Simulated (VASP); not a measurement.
# TaSe2 in VASP: a series of runs

The runs below take TaSe2 through work function, with LDA, PBE.

All numbers are computed with VASP 6.6.1; they aren't measurements. Logs are shortened: lines on timing, memory, paths and dates and some standing lists are left out, and cuts for length are marked.

### 1 Starting point

The cell holds a sheet with vacuum, 9 atoms: a = 3.436 Å, b = 3.436 Å, c = 34.060 Å, α = 90.00°, β = 90.00°, γ = 120.00°.

The cell was built by a generator and needn't be a form met in nature.

### 2 Work function, LDA

File INCAR:

```
  ALGO = Normal
  EDIFF = 1E-6
  ENCUT = 520
  GGA = CA
  ISIF = 2
  ISMEAR = -1
  LASPH = True
  LCHARG = True
  LELF = True
  LREAL = False
  LVACPOTAV = True
  LVHAR = True
  LWAVE = False
  NELM = 80
  PREC = Accurate
  SIGMA = 0.05
```

File KPOINTS:

```
k-points
0
Gamma
  10 10 1
```

File POSCAR:

```
TaSe2
1.0
    3.4360000000      0.0000000000      0.0000000000
   -1.7180000000      2.9756632874      0.0000000000
    0.0000000000      0.0000000000     34.0600000000
Se Ta
6 3
Direct
    0.6666666667      0.3333333333      0.2642395772
    0.6666666667      0.3333333333      0.3628890194
    0.3333333333      0.6666666667      0.4506752789
    0.3333333333      0.6666666667      0.5493247211
    0.6666666667      0.3333333333      0.6371109806
    0.6666666667      0.3333333333      0.7357604228
    0.3333333333      0.6666666667      0.3135642983
    0.6666666667      0.3333333333      0.5000000000
    0.3333333333      0.6666666667      0.6864357017
```

Potentials or basis: VASP PAW LDA potentials, release 64 (Se, Ta_pv).

Launch:

```console
> cat potpaw_LDA.64/Se/POTCAR potpaw_LDA.64/Ta_pv/POTCAR > POTCAR
> mpirun -np 1 vasp_std > vasp.out
```

OUTCAR:

```text
EDIFF = 1E-6
   ENCUT = 520
   GGA = CA
   ISIF = 2
   ISMEAR = -1
   LASPH = True
   LREAL = False
   NELM = 80
   PREC = Accurate

 ion  position               nearest neighbor table
   1  0.667  0.333  0.264-   7 2.60   7 2.60   7 2.60
   2  0.667  0.333  0.363-   7 2.60   7 2.60   7 2.60
   3  0.333  0.667  0.451-   8 2.60   8 2.60   8 2.60
   4  0.333  0.667  0.549-   8 2.60   8 2.60   8 2.60
   5  0.667  0.333  0.637-   9 2.60   9 2.60   9 2.60
   6  0.667  0.333  0.736-   9 2.60   9 2.60   9 2.60
   7  0.333  0.667  0.314-   1 2.60   2 2.60   1 2.60   2 2.60   1 2.60   2 2.60
   8  0.667  0.333  0.500-   3 2.60   4 2.60   3 2.60   4 2.60   3 2.60   4 2.60
   9  0.333  0.667  0.686-   5 2.60   6 2.60   5 2.60   6 2.60   5 2.60   6 2.60

  LATTYP: Found a hexagonal cell.
 ALAT       =     3.4360000000
 C/A-ratio  =     9.9126891735

  Lattice vectors:

 A1 = (   3.4360000000,   0.0000000000,   0.0000000000)
 A2 = (  -1.7180000000,   2.9756632874,   0.0000000000)
 A3 = (   0.0000000000,   0.0000000000,  34.0600000000)

Analysis of symmetry for initial positions (statically):
=====================================================================
 Subroutine PRICEL returns:
 Original cell was already a primitive cell.

 Routine SETGRP: Setting up the symmetry group for a
 hexagonal supercell.

 Subroutine GETGRP returns: Found 12 space group operations
 (whereof 12 operations were pure point group operations)
 out of a pool of 24 trial point group operations.

The static configuration has the point symmetry D_3h.

Analysis of symmetry for dynamics (positions and initial velocities):
=====================================================================
 Subroutine PRICEL returns:
 Original cell was already a primitive cell.

 Routine SETGRP: Setting up the symmetry group for a
 hexagonal supercell.

 Subroutine GETGRP returns: Found 12 space group operations
 (whereof 12 operations were pure point group operations)
 out of a pool of 24 trial point group operations.

The dynamic configuration has the point symmetry D_3h.

 Subroutine INISYM returns: Found 12 space group operations
 (whereof 12 operations are pure point group operations),
 and found     1 'primitive' translations

----------------------------------------------------------------------------------------

                                     Primitive cell

  volume of cell :     348.2424

  direct lattice vectors                    reciprocal lattice vectors
     3.436000000  0.000000000  0.000000000     0.291036088  0.168029764  0.000000000
    -1.718000000  2.975663287  0.000000000     0.000000000  0.336059528  0.000000000
     0.000000000  0.000000000 34.060000000     0.000000000  0.000000000  0.029359953

  length of vectors
     3.436000000  3.436000000 34.060000000     0.336059528  0.336059528  0.029359953

  position of ions in fractional coordinates (direct lattice)
     0.666666667  0.333333333  0.264239577
     0.666666667  0.333333333  0.362889019
     0.333333333  0.666666667  0.450675279
     0.333333333  0.666666667  0.549324721
     0.666666667  0.333333333  0.637110981
     0.666666667  0.333333333  0.735760423
     0.333333333  0.666666667  0.313564298
     0.666666667  0.333333333  0.500000000
     0.333333333  0.666666667  0.686435702

  ion indices of the primitive-cell ions
   primitive index   ion index
                 1           1
                 2           2
                 3           3
                 4           4
                 5           5
                 6           6
                 7           7
                 8           8
                 9           9

----------------------------------------------------------------------------------------

 KPOINTS: k-points

Automatic generation of k-mesh.
 Grid dimensions read from file:
 generate k-points for:   10   10    1

 Generating k-lattice:

  Cartesian coordinates                     Fractional coordinates (reciprocal lattice)
     0.029103609  0.016802976  0.000000000     0.100000000  0.000000000  0.000000000
     0.000000000  0.033605953  0.000000000     0.000000000  0.100000000  0.000000000
     0.000000000  0.000000000  0.029359953     0.000000000  0.000000000  1.000000000

  Length of vectors
     0.033605953  0.033605953  0.029359953

  Shift w.r.t. Gamma in fractional coordinates (k-lattice)
     0.000000000  0.000000000  0.000000000

 Subroutine IBZKPT returns following result:
 ===========================================

 Found     14 irreducible k-points:

 Following reciprocal coordinates:
            Coordinates               Weight
  0.000000  0.000000  0.000000      1.000000
  0.100000  0.000000  0.000000      6.000000
  0.200000  0.000000  0.000000      6.000000
  0.300000  0.000000  0.000000      6.000000
  0.400000  0.000000  0.000000      6.000000
  0.500000  0.000000  0.000000      3.000000
  0.100000  0.100000  0.000000      6.000000
  0.200000  0.100000  0.000000     12.000000
  0.300000  0.100000  0.000000     12.000000
  0.400000  0.100000  0.000000     12.000000
  0.200000  0.200000  0.000000      6.000000
  0.300000  0.200000  0.000000     12.000000
  0.400000  0.200000  0.000000      6.000000
  0.300000  0.300000  0.000000      6.000000
   k-points           NKPTS =     14   k-points in BZ     NKDIM =     14   number of bands    NBANDS=     41
   number of dos      NEDOS =    301   number of ions     NIONS =      9
   total plane-waves  NPLWV = 200704
   dimension x,y,z NGX =    28 NGY =   28 NGZ =  256
   dimension x,y,z NGXF=    56 NGYF=   56 NGZF=  512
   ions per type =               6   3
   NGX,Y,Z   is equivalent  to a cutoff of  13.55, 13.55, 12.50 a.u.
   NGXF,Y,Z  is equivalent  to a cutoff of  27.09, 27.09, 24.99 a.u.
 SYSTEM =  unknown system
   PREC   = accura    normal or accurate (medium, high low for compatibility)
   ISTART =      0    job   : 0-new  1-cont  2-samecut
   ICHARG =      2    charge: 1-file 2-atom 10-const
   ISPIN  =      1    spin polarized calculation?
   LNONCOLLINEAR =      F non collinear calculations
   LSORBIT =      F    spin-orbit coupling
   LASPH  =      T    aspherical Exc in radial PAW
   ENCUT  =  520.0 eV  38.22 Ry    6.18 a.u.   6.39  6.39 63.33*2*pi/ulx,y,z
   NELM   =     80;   NELMIN=  2; NELMDL= -5     # of ELM steps
   EDIFF  = 0.1E-05   stopping-criterion for ELM
   LREAL  =      F    real-space projection
   EDIFFG = 0.1E-04   stopping-criterion for IOM
   NSW    =      0    number of steps for IOM
   IBRION =     -1    ionic relax: 0-MD 1-quasi-New 2-CG
   NFREE  =      0    steps in history (QN), initial steepest desc. (CG)
   ISIF   =      2    stress and relaxation
   ISYM   =      2    0-nonsym 1-usesym 2-fastsym
   POTIM  = 0.5000    time-step for ionic-motion
   TEBEG  =    0.0;   TEEND  =   0.0 temperature during run
   PSTRESS=    0.0 pullay stress
   NELECT =      69.0000    total number of electrons
   NUPDOWN=      -1.0000    fix difference up-down
   EMIN   =  10.00;   EMAX   =-10.00  energy-range for DOS
   EFERMI =   0.00;   METHOD = LEGACY
   ISMEAR =    -1;   SIGMA  =   0.05  broadening in eV -4-tet -1-fermi 0-gaus
   EFERMI_NEDOS =   21; number of points for ismear=-14 and -15
   IALGO  =     38    algorithm
   IMIX   =      4    mixing-type and parameters
     AMIX     =   0.40;   BMIX     =  1.00
     AMIX_MAG =   1.60;   BMIX_MAG =  1.00
  volume/ion in A,a.u.               =      38.69       261.12
  Fermi-wavevector in a.u.,A,eV,Ry     =   0.954401  1.803555 12.393280  0.910880
  Thomas-Fermi vector in A             =   2.083144
   LORBIT       =      0    0 simple, 1 ext, 2 COOP (PROOUT), +10 PAW based schemes
   GGA     = CA    functional components
   LHFCALC =     F    Hartree Fock is set to
   AEXX    =    0.0000 exact exchange contribution
   IVDW    =     0    specifies the selected vdW correction
   LEPSILON=     F    determine dielectric tensor
   LRPA    =     F    only Hartree local field effects (RPA)
 non-spin polarized calculation
  energy-cutoff  :      520.00
  volume of cell :      348.24
 maximum number of plane-waves:      9449
 NGX is ok and might be reduce to    28
   NGX = 13   NGY = 13   NGZ =127

 number of electron      69.0000002 magnetization

 Free energy of the ion-electron system (eV)
  ---------------------------------------------------
  ext. energy  EPLUGINS =         0.00000000
  ---------------------------------------------------
  free energy    TOTEN  =       -70.72314698 eV

  energy without entropy =      -70.66049733  energy(sigma->0) =      -70.69182215

 E-fermi :  -0.1858     XC(G=0):  -6.2776

 val. band max:       -0.2107782916   @ k =   0.2000   0.1000   0.0000
 cond. band min:      -0.1411747889   @ k =   0.3000   0.2000   0.0000
 fundamental gap:      0.0696035026
 Fermi energy:        -0.1858181447

 k-point     1 :       0.0000    0.0000    0.0000
  band No.  band energies     occupation
      1     -34.5607      2.00000
      2     -34.5607      2.00000
      3     -34.5598      2.00000
      4     -34.4876      2.00000
      5     -34.4876      2.00000
      6     -34.4876      2.00000
[... 33 lines left out ...]
     40       3.0241      0.00000
     41       3.0773      0.00000

 k-point     2 :       0.1000    0.0000    0.0000
  band No.  band energies     occupation
      1     -34.5565      2.00000
      2     -34.5565      2.00000
      3     -34.5556      2.00000
      4     -34.5089      2.00000
      5     -34.5089      2.00000
      6     -34.5072      2.00000
[... 517 lines left out ...]
     40       3.1854      0.00000
     41       3.4561      0.00000

 k-point    14 :       0.3000    0.3000    0.0000
  band No.  band energies     occupation
      1     -34.6611      2.00000
      2     -34.6611      2.00000
      3     -34.6596      2.00000
      4     -34.6127      2.00000
      5     -34.6127      2.00000
      6     -34.6110      2.00000
[... 33 lines left out ...]
     40       2.9374      0.00000
     41       3.3807      0.00000

------------------------ aborting loop because EDIFF is reached ----------------------------------------

  FORCE on cell =-STRESS in cart. coord.  units (eV):
  Direction    XX          YY          ZZ          XY          YZ          ZX
  --------------------------------------------------------------------------------------
  -------------------------------------------------------------------------------------
  Total       -4.6425430     -4.6425430     -4.6533228      0.0000000      0.0000000      0.0000000
  in kB      -21.3591977    -21.3591977    -21.4087926      0.0000000      0.0000000      0.0000000
  external PRESSURE =     -21.3757293 kB  Pullay stress =       0.0000000 kB

 VOLUME and BASIS-vectors are now :
 -----------------------------------------------------------------------------
  energy-cutoff  :      520.00
  volume of cell :      348.24
      direct lattice vectors                 reciprocal lattice vectors
     3.436000000  0.000000000  0.000000000     0.291036088  0.168029764  0.000000000
    -1.718000000  2.975663287  0.000000000     0.000000000  0.336059528  0.000000000
     0.000000000  0.000000000 34.060000000     0.000000000  0.000000000  0.029359953

 POSITION                                       TOTAL-FORCE (eV/Angst)
 -----------------------------------------------------------------------------------
      1.71800      0.99189      9.00000        -0.000000     -0.000000      0.423379
      1.71800      0.99189     12.36000        -0.000000     -0.000000     -0.489788
     -0.00000      1.98378     15.35000        -0.000000      0.000000      0.446243
     -0.00000      1.98378     18.71000        -0.000000     -0.000000     -0.446243
      1.71800      0.99189     21.70000        -0.000000     -0.000000      0.489788
      1.71800      0.99189     25.06000        -0.000000      0.000000     -0.423379
     -0.00000      1.98378     10.68000         0.000000     -0.000000      0.071735
      1.71800      0.99189     17.03000         0.000000     -0.000000     -0.000000
     -0.00000      1.98378     23.38000        -0.000000      0.000000     -0.071735
 -----------------------------------------------------------------------------------
    total drift:                                0.000000     -0.000000     -0.000000

  FREE ENERGIE OF THE ION-ELECTRON SYSTEM (eV)
  ---------------------------------------------------
  free  energy   TOTEN  =       -70.7231469787 eV

  energy  without entropy=      -70.6604973305  energy(sigma->0) =      -70.69182215
```

It took 5.2 min on 1 thread of Intel Xeon 6975P-C (Granite Rapids), shared host; peak memory 0.45 GiB.

What came out:

| Quantity | Value |
| --- | --- |
| Free energy | -70.7231 eV |
| Largest force | 0.490 eV/Å |
| Band gap on the k mesh | none (metal or under the smearing width) |

Forces on the atoms (eV/Å):
```
Se   0.000  0.000  0.423
Se   0.000  0.000 -0.490
Se   0.000  0.000  0.446
Se   0.000  0.000 -0.446
Se   0.000  0.000  0.490
Se   0.000  0.000 -0.423
Ta   0.000  0.000  0.072
Ta   0.000  0.000  0.000
Ta   0.000  0.000 -0.072
```

Levels at points of the mesh, in eV from the Fermi level:
```tsv
k point	band 30	band 31	band 32	band 33	band 34	band 35	band 36	band 37	band 38	band 39
(0.00, 0.00, 0.00)	-0.79	-0.76	-0.76	-0.60	0.43	0.92	1.16	3.18	3.18	3.21
(0.50, 0.00, 0.00)	-1.48	-0.96	-0.81	-0.71	-0.48	-0.34	-0.24	3.15	3.17	3.19
```

Spin-orbit coupling is left out, which matters for the levels of Ta.

### 3 Work function, PBE

Edit INCAR of step 2 so:

```diff
@@ -3,3 +3,3 @@
   ENCUT = 520
-  GGA = CA
+  GGA = PE
   ISIF = 2
```

KPOINTS is that of step 2.

POSCAR is that of step 2.

Potentials or basis: VASP PAW PBE potentials, release 64 (Se, Ta_pv).

Launch:

```console
> cat potpaw_PBE.64/Se/POTCAR potpaw_PBE.64/Ta_pv/POTCAR > POTCAR
> mpirun -np 1 vasp_std > vasp.out
```

OUTCAR:

```text
EDIFF = 1E-6
   ENCUT = 520
   GGA = PE
   ISIF = 2
   ISMEAR = -1
   LASPH = True
   LREAL = False
   NELM = 80
   PREC = Accurate

 ion  position               nearest neighbor table
   1  0.667  0.333  0.264-   7 2.60   7 2.60   7 2.60
   2  0.667  0.333  0.363-   7 2.60   7 2.60   7 2.60
   3  0.333  0.667  0.451-   8 2.60   8 2.60   8 2.60
   4  0.333  0.667  0.549-   8 2.60   8 2.60   8 2.60
   5  0.667  0.333  0.637-   9 2.60   9 2.60   9 2.60
   6  0.667  0.333  0.736-   9 2.60   9 2.60   9 2.60
   7  0.333  0.667  0.314-   1 2.60   2 2.60   1 2.60   2 2.60   1 2.60   2 2.60
   8  0.667  0.333  0.500-   3 2.60   4 2.60   3 2.60   4 2.60   3 2.60   4 2.60
   9  0.333  0.667  0.686-   5 2.60   6 2.60   5 2.60   6 2.60   5 2.60   6 2.60

  LATTYP: Found a hexagonal cell.
 ALAT       =     3.4360000000
 C/A-ratio  =     9.9126891735

  Lattice vectors:

 A1 = (   3.4360000000,   0.0000000000,   0.0000000000)
 A2 = (  -1.7180000000,   2.9756632874,   0.0000000000)
 A3 = (   0.0000000000,   0.0000000000,  34.0600000000)

Analysis of symmetry for initial positions (statically):
[... 185 lines left out ...]
  band No.  band energies     occupation
      1     -34.6156      2.00000
      2     -34.6153      2.00000
      3     -34.6153      2.00000
      4     -34.5483      2.00000
      5     -34.5483      2.00000
      6     -34.5483      2.00000
[... 605 lines left out ...]
     40       3.1534      0.00000
     41       3.5836      0.00000

------------------------ aborting loop because EDIFF is reached ----------------------------------------

  FORCE on cell =-STRESS in cart. coord.  units (eV):
  Direction    XX          YY          ZZ          XY          YZ          ZX
  --------------------------------------------------------------------------------------
  -------------------------------------------------------------------------------------
  Total        3.2630939      3.2630939      3.2199007      0.0000000      0.0000000     -0.0000000
  in kB       15.0126916     15.0126916     14.8139704      0.0000000      0.0000000     -0.0000000
  external PRESSURE =      14.9464512 kB  Pullay stress =       0.0000000 kB

 VOLUME and BASIS-vectors are now :
 -----------------------------------------------------------------------------
  energy-cutoff  :      520.00
  volume of cell :      348.24
      direct lattice vectors                 reciprocal lattice vectors
     3.436000000  0.000000000  0.000000000     0.291036088  0.168029764  0.000000000
    -1.718000000  2.975663287  0.000000000     0.000000000  0.336059528  0.000000000
     0.000000000  0.000000000 34.060000000     0.000000000  0.000000000  0.029359953

 POSITION                                       TOTAL-FORCE (eV/Angst)
 -----------------------------------------------------------------------------------
      1.71800      0.99189      9.00000        -0.000000     -0.000000     -0.210779
      1.71800      0.99189     12.36000         0.000000     -0.000000     -0.071924
     -0.00000      1.98378     15.35000        -0.000000      0.000000      0.026452
     -0.00000      1.98378     18.71000        -0.000000      0.000000     -0.026452
      1.71800      0.99189     21.70000         0.000000     -0.000000      0.071924
      1.71800      0.99189     25.06000        -0.000000     -0.000000      0.210779
     -0.00000      1.98378     10.68000         0.000000     -0.000000      0.057179
      1.71800      0.99189     17.03000        -0.000000     -0.000000      0.000000
     -0.00000      1.98378     23.38000         0.000000     -0.000000     -0.057179
 -----------------------------------------------------------------------------------
    total drift:                               -0.000000      0.000000     -0.000000

  FREE ENERGIE OF THE ION-ELECTRON SYSTEM (eV)
  ---------------------------------------------------
  free  energy   TOTEN  =       -63.6760167109 eV

  energy  without entropy=      -63.6137131035  energy(sigma->0) =      -63.64486491
```

OSZICAR:

```text
N       E                     dE             d eps       ncg     rms          rms(c)
DAV:   1     0.524232893706E+03    0.52423E+03   -0.32848E+04  1436   0.141E+03
DAV:   2    -0.216319478422E+02   -0.54586E+03   -0.53556E+03  1459   0.304E+02
DAV:   3    -0.653481816207E+02   -0.43716E+02   -0.42985E+02  1348   0.811E+01
[... 18 lines left out ...]
DAV:  22    -0.636760101506E+02   -0.42112E-05   -0.11821E-07   904   0.110E-03    0.923E-04
DAV:  23    -0.636760127771E+02   -0.26265E-05   -0.29236E-07   943   0.157E-03    0.449E-04
DAV:  24    -0.636760143154E+02   -0.15383E-05   -0.39625E-08   904   0.652E-04    0.352E-04
DAV:  25    -0.636760161145E+02   -0.17991E-05   -0.47484E-08   902   0.459E-04    0.334E-04
DAV:  26    -0.636760167109E+02   -0.59642E-06   -0.12659E-08   904   0.340E-04
   1 F= -.63676017E+02 E0= -.63644865E+02  d E =-.623036E-01
```

stdout:

```text
POSCAR found type information on POSCAR SeTa
 POSCAR found :  2 types and       9 ions
 scaLAPACK will be used
 LDA part: xc-table for (Slater+PW92), standard interpolation
 POSCAR, INCAR and KPOINTS ok, starting setup
 FFT: planning ... GRIDC
 FFT: planning ... GRID_SOFT
 FFT: planning ... GRID
 WAVECAR not read
 entering main loop
```

Wall time 5.3 min (1 thread of Intel Xeon 6975P-C (Granite Rapids), shared host); peak memory 0.56 GiB.

What came out:

* Free energy: -63.6760 eV
* Largest force: 0.211 eV/Å
* Band gap on the k mesh: none (metal or under the smearing width)

Forces on the atoms (eV/Å):
```
Se   0.000  0.000 -0.211
Se   0.000  0.000 -0.072
Se   0.000  0.000  0.026
Se   0.000  0.000 -0.026
Se   0.000  0.000  0.072
Se   0.000  0.000  0.211
Ta   0.000  0.000  0.057
Ta   0.000  0.000  0.000
Ta   0.000  0.000 -0.057
```
